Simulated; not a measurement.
Level of theory: DFT PBE, scalar-relativistic, plane waves, PAW. Settings: cutoff 420 eV, Γ-centred meshes spaced at most about 0.3 Å⁻¹ (2π included), Gaussian smearing. No spin polarisation.

All energies are static (0 K, no zero-point motion).

Two forms of HfCl2F2 were relaxed alike.

1.

Space group I4/mmm (No. 139). a = 5.471 Å, b = 5.471 Å, c = 6.253 Å, α = 90.00°, β = 90.00°, γ = 90.00°
```csv
atom,site,symmetry,x,y,z
Hf,2a,4/mmm,0.0000,0.0000,0.0000
Cl,4d,-4m2,0.0000,0.5000,0.2500
F,4e,4mm,0.0000,0.0000,0.6949
```

2.

Space group P-3m1 (No. 164). a = 3.726 Å, b = 3.726 Å, c = 8.068 Å, α = 90.00°, β = 90.00°, γ = 120.00°
```
atom  site  symmetry       x       y       z
  Hf    1a      -3m.  0.0000  0.0000  0.0000
  Cl    2d       3m.  0.3333  0.6667  0.7357
   F    2d       3m.  0.3333  0.6667  0.0622
```

Problem. Which would you expect to be lower, and how large is the difference?

Solution. Cell 2 is lower, by 0.37 eV/atom. Cell 1 has space group I4/mmm (No. 139), 18.7 Å³/atom and a gap of 1.31 eV on its mesh; cell 2 has space group P-3m1 (No. 164), 19.4 Å³/atom and a gap of 3.04 eV. Counting Cl or F atoms around Hf (for each partner element, those within 1.25 times its shortest distance or 1.15 times the sum of covalent radii, where it is the nearest in units of that sum or under 1.3; a plus sign parts groups by distance over the sum of covalent radii), cell 1 has Hf 2+8 and cell 2 has Hf 6+6. In cell 1, around Hf lie 2 F at 1.91 Å and 8 Cl at 3.15 Å; around Cl lie 4 F at 2.76 Å, 2 Cl at 3.13 Å and 4 Hf at 3.15 Å; F has 1 Hf at 1.91 Å, 1 F at 2.44 Å and 4 Cl at 2.76 Å. In cell 2, Hf is surrounded by 6 F at 2.21 Å and 6 Cl at 3.03 Å; Cl has 4 F at 2.63–2.70 Å and 3 Hf at 3.03 Å; F is surrounded by 3 Hf at 2.21 Å, 3 F at 2.37 Å and 4 Cl at 2.63–2.70 Å. Both come from invented guesses. The lowest form computed isn't among them: it has space group Cmmm (No. 65), 24.5 Å³/atom and lies 0.46 eV/atom below the best shown.

No dispersion correction is applied, so the spacing and binding between layers, chains or molecules are poorly described (P-3m1), and this can change margins and order among such cells. Spin–orbit coupling, which can matter for Hf, is left out. Kohn–Sham gaps at this level usually fall short of measured ones. Cells relaxed within their symmetry can be saddle points. Some types were kept out of the candidates beforehand, so the set may lack a known form.
